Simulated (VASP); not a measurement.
A run of VASP 6.6.1 is set up as follows.

File INCAR:

```
SYSTEM = RuS
ALGO = Normal ; EDIFF = 1E-6
ENCUT = 520 ; GGA = PS
ISIF = 2 ; ISMEAR = 0
ISPIN = 2 ; LASPH = .True.
LCHARG = .False. ; LDAU = .True.
LDAUJ = 0 0 ; LDAUL = 2 -1
LDAUPRINT = 1 ; LDAUTYPE = 2
LDAUU = 2 0 ; LMAXMIX = 4
LORBIT = 11 ; LREAL = .False.
LWAVE = .False. ; MAGMOM = 1 -1 0 0
NBANDS = 32 ; NELM = 80
PREC = Accurate ; SIGMA = 0.05
```

File KPOINTS:

```
k-points
0
Gamma
  6 6 6
  0 0 0
```

POSCAR

```
RuS
1.0
    0.0000000000      2.7642955000      2.7642955000
    2.7642955000      0.0000000000      2.7642955000
    5.5285910000      5.5285910000      0.0000000000
Ru S
2 2
Direct
    0.0000000000      0.0000000000      0.0000000000
    0.0000000000      0.0000000000      0.5000000000
    0.2500000000      0.2500000000      0.1250000000
    0.2500000000      0.2500000000      0.6250000000
```

Potentials or basis: VASP PAW PBE potentials, release 64 (Ru_pv, S).

The run is started by

```bash
$ cat potpaw_PBE.64/Ru_pv/POTCAR potpaw_PBE.64/S/POTCAR > POTCAR
$ mpirun -np 1 vasp_std > vasp.out
```

Question: Estimate the band gap on the k mesh.

Answer: None (metal or under the smearing width).

Question: Estimate the site moments.

Answer: Ru +0.41, -0.41; S -0.01, +0.01 μB.

Stress tensor (GPa, compression positive):
```
-20.81  -0.05   0.05
 -0.05 -20.81   0.05
  0.05   0.05 -20.81
```

Caveat: the PAW data sets were made with another functional, which shifts forces and pressure a little. The state reached can hang on the start; a lower one may exist.

Cost: the PBEsol+U single point behind this (4 atoms in its input) took 8.1 min of wall time on one MPI rank of AMD EPYC 7571. The host was shared, so the time is rough.
